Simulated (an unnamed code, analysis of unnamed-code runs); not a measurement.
# Migration in SnO2 (P4_2/mnm): Be_i hop between interstitial places, charge 0

How high is the barrier when Be changes place in SnO2 (P4_2/mnm)? The case: Be_i hop between interstitial places, charge 0, in a cell of 72 host atoms with 1 Be put in.

Method: plane-wave PAW DFT, PBEsol; nudged elastic band between two relaxed defect structures; PAW set soft_1, in the unnamed code.

## (1) Set-up

The cell holds 73 atoms: 24 Sn, 48 O and 1 Be. Its edges and angles: a = 9.536 Å, b = 9.536 Å, c = 9.636 Å, α = 90.0°, β = 90.0°, γ = 90.0°. It derives from SnO2 (space group P4_2/mnm). Nearest the centre at fractional (0.000, 0.250, 0.667): Be73 at 0.80 Å, O54 at 1.73 Å, O17 at 1.73 Å, O9 at 2.36 Å, O46 at 2.36 Å, O15 at 2.36 Å, O52 at 2.36 Å, Sn32 at 2.38 Å.

The cell's shortest repeat is 9.5 Å.

## (2) Relaxation of the start point, charge 0

The ends come first: from an unrelaxed start the top is counted from too high an energy, and the barrier comes out too low. Small random displacements break the symmetry of the ideal sites, so that the defect can distort if it gains by it.

Input file q0.start/input.yaml:

```yaml
crystal:
  lattice:
    - [9.53562392, 0.0, 0.0]
    - [0.0, 9.53562392, 0.0]
    - [0.0, 0.0, 9.63570775]
  atoms:
    - { symbol: Sn, position: [0.25, 0.25, 0.16666667] }
    - { symbol: Sn, position: [0.0, 0.0, 0.0] }
    - { symbol: O, position: [0.09686392, 0.40313608, 0.16666667] }
    - { symbol: O, position: [0.40313608, 0.09686392, 0.16666667] }
    - { symbol: O, position: [0.15313608, 0.15313608, 0.0] }
    - { symbol: O, position: [0.34686392, 0.34686392, 0.0] }
    - { symbol: Sn, position: [0.25, 0.25, 0.5] }
    - { symbol: Sn, position: [0.0, 0.0, 0.33333333] }
    - { symbol: O, position: [0.09686392, 0.40313608, 0.5] }
    - { symbol: O, position: [0.40313608, 0.09686392, 0.5] }
    - { symbol: O, position: [0.15313608, 0.15313608, 0.33333333] }
    - { symbol: O, position: [0.34686392, 0.34686392, 0.33333333] }
    - { symbol: Sn, position: [0.25, 0.25, 0.83333333] }
    - { symbol: Sn, position: [0.0, 0.0, 0.66666667] }
    - { symbol: O, position: [0.09686392, 0.40313608, 0.83333333] }
    - { symbol: O, position: [0.40313608, 0.09686392, 0.83333333] }
    - { symbol: O, position: [0.15313608, 0.15313608, 0.66666667] }
    - { symbol: O, position: [0.34686392, 0.34686392, 0.66666667] }
    - { symbol: Sn, position: [0.25, 0.75, 0.16666667] }
    - { symbol: Sn, position: [0.0, 0.5, 0.0] }
    - { symbol: O, position: [0.09686392, 0.90313608, 0.16666667] }
    - { symbol: O, position: [0.40313608, 0.59686392, 0.16666667] }
    - { symbol: O, position: [0.15313608, 0.65313608, 0.0] }
    - { symbol: O, position: [0.34686392, 0.84686392, 0.0] }
    - { symbol: Sn, position: [0.25, 0.75, 0.5] }
    - { symbol: Sn, position: [0.0, 0.5, 0.33333333] }
    - { symbol: O, position: [0.09686392, 0.90313608, 0.5] }
    - { symbol: O, position: [0.40313608, 0.59686392, 0.5] }
    - { symbol: O, position: [0.15313608, 0.65313608, 0.33333333] }
    - { symbol: O, position: [0.34686392, 0.84686392, 0.33333333] }
    - { symbol: Sn, position: [0.25, 0.75, 0.83333333] }
    - { symbol: Sn, position: [0.0, 0.5, 0.66666667] }
    - { symbol: O, position: [0.09686392, 0.90313608, 0.83333333] }
    - { symbol: O, position: [0.40313608, 0.59686392, 0.83333333] }
    - { symbol: O, position: [0.15313608, 0.65313608, 0.66666667] }
    - { symbol: O, position: [0.34686392, 0.84686392, 0.66666667] }
    - { symbol: Sn, position: [0.75, 0.25, 0.16666667] }
    - { symbol: Sn, position: [0.5, 0.0, 0.0] }
    - { symbol: O, position: [0.59686392, 0.40313608, 0.16666667] }
    - { symbol: O, position: [0.90313608, 0.09686392, 0.16666667] }
    - { symbol: O, position: [0.65313608, 0.15313608, 0.0] }
    - { symbol: O, position: [0.84686392, 0.34686392, 0.0] }
    - { symbol: Sn, position: [0.75, 0.25, 0.5] }
    - { symbol: Sn, position: [0.5, 0.0, 0.33333333] }
    - { symbol: O, position: [0.59686392, 0.40313608, 0.5] }
    - { symbol: O, position: [0.90313608, 0.09686392, 0.5] }
    - { symbol: O, position: [0.65313608, 0.15313608, 0.33333333] }
    - { symbol: O, position: [0.84686392, 0.34686392, 0.33333333] }
    - { symbol: Sn, position: [0.75, 0.25, 0.83333333] }
    - { symbol: Sn, position: [0.5, 0.0, 0.66666667] }
    - { symbol: O, position: [0.59686392, 0.40313608, 0.83333333] }
    - { symbol: O, position: [0.90313608, 0.09686392, 0.83333333] }
    - { symbol: O, position: [0.65313608, 0.15313608, 0.66666667] }
    - { symbol: O, position: [0.84686392, 0.34686392, 0.66666667] }
    - { symbol: Sn, position: [0.75, 0.75, 0.16666667] }
    - { symbol: Sn, position: [0.5, 0.5, 0.0] }
    - { symbol: O, position: [0.59686392, 0.90313608, 0.16666667] }
    - { symbol: O, position: [0.90313608, 0.59686392, 0.16666667] }
    - { symbol: O, position: [0.65313608, 0.65313608, 0.0] }
    - { symbol: O, position: [0.84686392, 0.84686392, 0.0] }
    - { symbol: Sn, position: [0.75, 0.75, 0.5] }
    - { symbol: Sn, position: [0.5, 0.5, 0.33333333] }
    - { symbol: O, position: [0.59686392, 0.90313608, 0.5] }
    - { symbol: O, position: [0.90313608, 0.59686392, 0.5] }
    - { symbol: O, position: [0.65313608, 0.65313608, 0.33333333] }
    - { symbol: O, position: [0.84686392, 0.84686392, 0.33333333] }
    - { symbol: Sn, position: [0.75, 0.75, 0.83333333] }
    - { symbol: Sn, position: [0.5, 0.5, 0.66666667] }
    - { symbol: O, position: [0.59686392, 0.90313608, 0.83333333] }
    - { symbol: O, position: [0.90313608, 0.59686392, 0.83333333] }
    - { symbol: O, position: [0.65313608, 0.65313608, 0.66666667] }
    - { symbol: O, position: [0.84686392, 0.84686392, 0.66666667] }
    - { symbol: Be, position: [0.0, 0.25, 0.75] }
basis:
  ecutwfc: 420
  xc_grid: 2
hamiltonian:
  xc: pbesol
  pseudopotentials: { kind: paw, paw: { folder: soft_1 }, xc_functional: pbe }
kpoints:
  mp_grid: { grid: [1, 1, 1], shift: [0.25, 0.25, 0.25] }
scf:
  occupations: { method: fixed }
  max_iter: 100
output:
  forces: true
relax:
  f_tol: 0.02
  max_steps: 70
  random_displacement: { amplitude: 0.03, seed: 1249 }
```

Run with:

```sh
$ dft run input.yaml --threads 4 --pin off --max-ram 8478MiB --backend cpu --events-out ev --progress --plain --runs-dir out
```

Numbers of over 12 decimals in the logs are rounded to 6 here.

The log of the run:

```text
[... repeated set-up lines and file paths are left out, and long positions are rounded to six places ...]
The last accepted step is kept in <dir> (removed where the run ends without a failure and the disk answers)
Engine: dft, aarch64-unknown-linux-gnu
Pseudopotentials: kind: paw
Pseudopotential: Sn, paw, valence charge 14, recommended cutoff 420 eV (normal), soft_1/Sn.paw
Pseudopotential: O, paw, valence charge 6, recommended cutoff 420 eV (normal), soft_1/O.paw
Pseudopotential: Be, paw, valence charge 2, recommended cutoff 420 eV (normal), soft_1/Be.paw
Functional definition: PBEsol
  exchange = pbesol_x
  correlation = pbesol_c
Crystal: 73 atoms, lattice volume = 876.157 Å³
Basis set: ecut = 420 eV, 17081 PW (Γ), exchange–correlation on 128×128×144 points (8 copies of the dense FFT grid, shifted against one another)
Bands: 386, of which v1, the nominal top of the filled ones, is band 313 counted from 1 (312 counted from 0)
Symmetry: 1 space group operations
k-points: 1
Non-local potential: Sn, projectors of the file, l = 0: 2, l = 1: 2, l = 2: 2, l = 3: 1
Non-local potential: O, projectors of the file, l = 0: 2, l = 1: 2, l = 2: 1
Non-local potential: Be, projectors of the file, l = 0: 2, l = 1: 2, l = 2: 1
PAW form: soft (Blöchl's): semilocal exchange-correlation on the pseudo side does not see the compensation charge
PAW frozen core: Sn, regenerated for the run's functional, and the local potential with it (the file was generated under x = pbe(κ = 0.804, μ = 0.219515), c = pbe(β = 0.066725))
PAW frozen core: O, regenerated for the run's functional, and the local potential with it (the file was generated under x = pbe(κ = 0.804, μ = 0.219515), c = pbe(β = 0.066725))
PAW frozen core: Be, regenerated for the run's functional, and the local potential with it (the file was generated under x = pbe(κ = 0.804, μ = 0.219515), c = pbe(β = 0.066725))
PAW one-centre angular grid: Sn, 590 points (default); XC on 64 Gauss nodes
PAW one-centre angular grid: O, 110 points (default); XC on 64 Gauss nodes
PAW one-centre angular grid: Be, 110 points (default); XC on 64 Gauss nodes
Initial density: superposition of atomic densities (chi_scale 0.1, normalization cell, long waves kept (reshape's long-wave potential 0.17 eV rms))
Initial wavefunctions: pseudopotential atomic-orbital guess
Functional: x = pbesol(κ = 0.804, μ = 0.123457), c = pbesol(β = 0.046)
SCF iter   1: F=—  HF=-169814.095204 eV  |F-HF|=—  |Δ(HF+E_count)|=         —  Δρ=6.82e-2  dr2=3.08e1  ethr=3.10e-3  ⟨swp⟩=4.0  Hψ=1239  notcnv=0  defer=70
preconditioner: auto → Resta (q_TF=auto, 2.580 Å⁻¹)  ε∞=3.5  [insulator: Δε(μ)=1.372 eV  Ē_g=19.821 eV  n_scr=250 (ndim 8)  ℏωp=31.4 eV  f_vac=0.000  ε∞_Penn≈3.5]
SCF iter   2: F=—  HF=-169807.985135 eV  |F-HF|=—  |Δ(HF+E_count)|=    6.11e0  Δρ=3.45e-2  dr2=5.57e0  ethr=3.10e-3  ⟨swp⟩=3.0  Hψ=736  notcnv=0  defer=69
SCF iter   3: F=—  HF=-169807.166102 eV  |F-HF|=—  |Δ(HF+E_count)|=   8.19e-1  Δρ=1.06e-2  dr2=9.64e-1  ethr=8.90e-4  ⟨swp⟩=3.0  Hψ=633  notcnv=0  defer=70
SCF iter   4: F=—  HF=-169807.056077 eV  |F-HF|=—  |Δ(HF+E_count)|=   1.10e-1  Δρ=2.85e-3  dr2=5.60e-2  ethr=1.54e-4  ⟨swp⟩=3.0  Hψ=505  notcnv=0  defer=71
SCF iter   5: F=—  HF=-169807.070450 eV  |F-HF|=—  |Δ(HF+E_count)|=   1.44e-2  Δρ=1.47e-3  dr2=1.46e-2  ethr=8.94e-6  ⟨swp⟩=3.0  Hψ=634  notcnv=0  defer=71
SCF iter   6: F=—  HF=-169807.071884 eV  |F-HF|=—  |Δ(HF+E_count)|=   1.43e-3  Δρ=4.84e-4  dr2=1.59e-3  ethr=2.33e-6  ⟨swp⟩=2.0  Hψ=632  notcnv=0  defer=71
SCF iter   7: F=—  HF=-169807.073733 eV  |F-HF|=—  |Δ(HF+E_count)|=   1.85e-3  Δρ=2.11e-4  dr2=3.30e-4  ethr=2.53e-7  ⟨swp⟩=2.0  Hψ=577  notcnv=0  defer=71
SCF iter   8: F=—  HF=-169807.073706 eV  |F-HF|=—  |Δ(HF+E_count)|=   2.65e-5  Δρ=5.44e-5  dr2=2.04e-5  ethr=5.27e-8  ⟨swp⟩=2.0  Hψ=509  notcnv=0  defer=71
SCF iter   9: F=-169807.073721 eV  HF=-169807.073722 eV  |F-HF|=9.76e-7  |Δ(HF+E_count)|=   1.54e-5  Δρ=1.99e-5  dr2=3.17e-6  ethr=1.60e-9  ⟨swp⟩=4.0  Hψ=1161  notcnv=0
SCF 1 converged in 9 iterations: F = -169807.073721 eV  dr2 = 3.17e-6
  greatest PAW one-centre occupation: 0.997 electrons in one spin orbital (limit 2), on the Sn atom at site 12 (counted from 0), in its partial waves of l = 2
relax step   1: F+E_penalty+E_count = -169807.07372065 eV  Δ(F+E_penalty+E_count) = +0.000e0 eV  max|allowed force component| = 4.493e0 eV/Å  Δτ_max = 0.0000 Å  (9 SCF iters, dr2 threshold 1.00e-5 eV, accepted)
[... the SCF cycles and remarks between the steps are left out from here to the last step ...]
relax step   2: F+E_penalty+E_count = -169810.50706569 eV  Δ(F+E_penalty+E_count) = -3.433e0 eV  max|allowed force component| = 1.220e0 eV/Å  Δτ_max = 0.1789 Å  (7 SCF iters, dr2 threshold 1.00e-4 eV, accepted)
relax step   3: F+E_penalty+E_count = -169810.93167721 eV  Δ(F+E_penalty+E_count) = -4.246e-1 eV  max|allowed force component| = 3.371e-1 eV/Å  Δτ_max = 0.0976 Å  (6 SCF iters, dr2 threshold 9.30e-5 eV, accepted)
relax step   4: F+E_penalty+E_count = -169810.99103996 eV  Δ(F+E_penalty+E_count) = -5.936e-2 eV  max|allowed force component| = 1.501e-1 eV/Å  Δτ_max = 0.0441 Å  (6 SCF iters, dr2 threshold 8.38e-6 eV, accepted)
relax step   5: F+E_penalty+E_count = -169810.99773671 eV  Δ(F+E_penalty+E_count) = -6.697e-3 eV  max|allowed force component| = 2.293e-2 eV/Å  Δτ_max = 0.0123 Å  (6 SCF iters, dr2 threshold 1.72e-6 eV, accepted)
relax step   6: F+E_penalty+E_count = -169810.99760561 eV  Δ(F+E_penalty+E_count) = +1.311e-4 eV  max|allowed force component| = 4.249e-2 eV/Å  Δτ_max = 0.0056 Å  (6 SCF iters, rejected (line search))
relax step   7: F+E_penalty+E_count = -169810.99773701 eV  Δ(F+E_penalty+E_count) = -2.988e-7 eV  max|allowed force component| = 2.295e-2 eV/Å  Δτ_max = 0.0000 Å  (6 SCF iters, accepted)
relax step   8: F+E_penalty+E_count = -169810.99761945 eV  Δ(F+E_penalty+E_count) = +1.176e-4 eV  max|allowed force component| = 4.179e-2 eV/Å  Δτ_max = 0.0055 Å  (6 SCF iters, rejected (line search))
SCF iter   1: F=—  HF=-169810.997138 eV  |F-HF|=—  |Δ(HF+E_count)|=         —  Δρ=3.06e-4  dr2=3.68e-4  ethr=4.91e-7  ⟨swp⟩=2.0  Hψ=741  notcnv=0  defer=71
SCF iter   2: F=—  HF=-169810.997045 eV  |F-HF|=—  |Δ(HF+E_count)|=   9.33e-5  Δρ=1.48e-4  dr2=8.56e-5  ethr=5.87e-8  ⟨swp⟩=2.0  Hψ=467  notcnv=0  defer=69
SCF iter   3: F=—  HF=-169810.998136 eV  |F-HF|=—  |Δ(HF+E_count)|=   1.09e-3  Δρ=5.12e-5  dr2=1.78e-5  ethr=1.37e-8  ⟨swp⟩=2.0  Hψ=630  notcnv=0  defer=69
SCF iter   4: F=—  HF=-169810.998134 eV  |F-HF|=—  |Δ(HF+E_count)|=   2.01e-6  Δρ=1.82e-5  dr2=2.66e-6  ethr=2.85e-9  ⟨swp⟩=2.0  Hψ=510  notcnv=0  defer=69
SCF iter   5: F=—  HF=-169810.998133 eV  |F-HF|=—  |Δ(HF+E_count)|=   2.38e-7  Δρ=6.07e-6  dr2=2.98e-7  ethr=4.25e-10  ⟨swp⟩=3.0  Hψ=596  notcnv=0  defer=69
SCF iter   6: F=-169810.998133 eV  HF=-169810.998133 eV  |F-HF|=1.83e-8  |Δ(HF+E_count)|=   1.96e-8  Δρ=2.49e-6  dr2=4.83e-8  ethr=1.60e-11  ⟨swp⟩=4.0  Hψ=1161  notcnv=0
SCF 9 converged in 6 iterations: F = -169810.998133 eV  dr2 = 4.83e-8
relax step   9: F+E_penalty+E_count = -169810.99813330 eV  Δ(F+E_penalty+E_count) = -3.963e-4 eV  max|allowed force component| = 7.397e-3 eV/Å  Δτ_max = 0.0028 Å  (6 SCF iters, accepted)
SCF converged after 6 iterations
Free energy (F): -169810.998133 eV
Harris-Foulkes:  -169810.998133 eV  (|F-HF|=1.83e-8)
Internal energy: -169810.998133 eV  (E = F + TS)
E sigma→0 (E₀):  -169810.998133 eV
Fermi energy:    11.251041 eV
--- Per-component energies (eV) ---
  E_band       = -1514.996524
  E_kinetic    = 12226.231061
  E_local      = -38266.335550  (includes V_loc(G=0)·N_el)
  E_nonlocal   = 6077.510010
  E_hartree    = 17367.367668
  E_xc         = -6395.297478
  E_vxc        = -6300.099678  (∫ρ·V_xc dr)
  E_paw        = -110801.130043  (= ΣΔE_a)
  E_vpaw       = -9987.084478  (= ΣTr[D̂ρ^β])
  E_aug_tail   = 0.046227  (compensation charges beyond the density's cutoff)
  E_ewald      = -50027.929529
  E_core_change = 8.539500  (= ΣΔE_core)
  E_smearing   = -0.000000  (= −TS)
  E_closure    = -0.000000  (closes the sum)
  Σ components = -169810.998133   (vs F -169810.998133, Δ=0.00e0)
--- Forces (eV/Å), atoms counted from 1 ---
  atom   1  Sn     0.00107685    -0.00050724     0.00143685
  atom   2  Sn    -0.00192212    -0.00044535    -0.00117130
  [... 6 atoms left out ...]
  atom   9  O      0.00013968     0.00112421     0.00141747
  [... 4 atoms left out ...]
  atom  14  Sn     0.00210497     0.00564896    -0.00249781
  atom  15  O     -0.00288827    -0.00383079    -0.00431456
  [... 1 atom left out ...]
  atom  17  O      0.00050957     0.00280289     0.00405132
  [... 14 atoms left out ...]
  atom  32  Sn     0.00044356    -0.00719375    -0.00352964
  [... 10 atoms left out ...]
  atom  43  Sn    -0.00192213     0.00150070    -0.00076168
  [... 2 atoms left out ...]
  atom  46  O     -0.00193891    -0.00124247     0.00062158
  [... 5 atoms left out ...]
  atom  52  O     -0.00017275    -0.00152582    -0.00177320
  [... 1 atom left out ...]
  atom  54  O     -0.00022726    -0.00179484     0.00306735
  [... 18 atoms left out ...]
  atom  73  Be     0.00057147     0.00316877    -0.00385932
  max |Σ_I F_I| component: 2.28e-5 eV/Å
--- Relaxed structure (9 steps of the walk, 7 accepted, 0 SCFs on fresh bases) ---
  F+E_penalty+E_count = -169810.99813330 eV   max|allowed force component| = 7.397e-3 eV/Å
  atoms:
    - { symbol: Sn, position: [0.249987, 0.250770, 0.168691] }
    - { symbol: Sn, position: [0.004062, 0.002332, -0.000417] }
    [... 6 atoms left out ...]
    - { symbol: O, position: [0.096353, 0.408091, 0.501161] }
    [... 4 atoms left out ...]
    - { symbol: Sn, position: [0.002317, -0.016356, 0.660721] }
    - { symbol: O, position: [0.083247, 0.381919, 0.825767] }
    [... 1 atom left out ...]
    - { symbol: O, position: [0.131389, 0.167632, 0.673536] }
    [... 14 atoms left out ...]
    - { symbol: Sn, position: [-0.002052, 0.517032, 0.660603] }
    [... 10 atoms left out ...]
    - { symbol: Sn, position: [0.752180, 0.246217, 0.499803] }
    [... 2 atoms left out ...]
    - { symbol: O, position: [0.903811, 0.092282, 0.501169] }
    [... 5 atoms left out ...]
    - { symbol: O, position: [0.917401, 0.118642, 0.825607] }
    [... 1 atom left out ...]
    - { symbol: O, position: [0.868813, 0.332899, 0.674414] }
    [... 18 atoms left out ...]
    - { symbol: Be, position: [0.000315, 0.250467, 0.750054] }
```

The job ended after 2.1 min (4 threads of Arm Neoverse V2, shared host; peak memory 1.8 GiB; 8.1 min of CPU time).

The steps of the relaxation:

```csv
step,energy less that of the first step (eV),largest force component (eV/Å)
1,0.0000,4.4930
2,-3.4333,1.2201
3,-3.8580,0.3371
4,-3.9173,0.1501
5,-3.9240,0.0229
6,-3.9239,0.0425
7,-3.9240,0.0230
8,-3.9239,0.0418
9,-3.9244,0.0074
```

Relaxation steps 6, 8 were tried and not accepted.

The atoms that moved most (Å, from the sites as typed, ahead of the random displacement, the mean shift of all atoms taken out):

```csv
atom,dx,dy,dz,length
O54,0.208,-0.136,0.077,0.260
O17,-0.209,0.136,0.069,0.259
O52,0.134,0.205,-0.072,0.256
O15,-0.131,-0.205,-0.070,0.253
Sn13,0.161,0.021,0.056,0.172
Sn32,-0.021,0.160,-0.056,0.171
Sn49,-0.160,-0.020,0.054,0.170
Sn14,0.021,-0.158,-0.055,0.169
```

Neighbours of Be73 at the end:

```csv
atom,distance (Å)
O54,1.650
O15,1.652
O17,1.652
O52,1.654
Sn13,2.684
Sn32,2.684
Sn49,2.685
Sn14,2.686
```

This step gave:

| Property | Result |
| --- | --- |
| free energy | -169810.9981 eV |
| r.m.s. move of the farther half of the atoms | 0.03510 Å |
| largest move from the ideal geometry of this structure, a common shift of the far atoms taken out | 0.2600 Å |

The relaxation gained 3.924 eV and ended with a largest force component of 0.0074 eV/Å.

[end of part 1 of 5]

[Logs are printed without paths, hosts, clocks, repeated set-up lines and the standing remarks that a program may print on its own settings, such as how far it seeks lower states.]

[Hosts, paths, dates, database ids (printed as entryN), source tags and the programs' standing remarks are cut or masked in the printed files.]
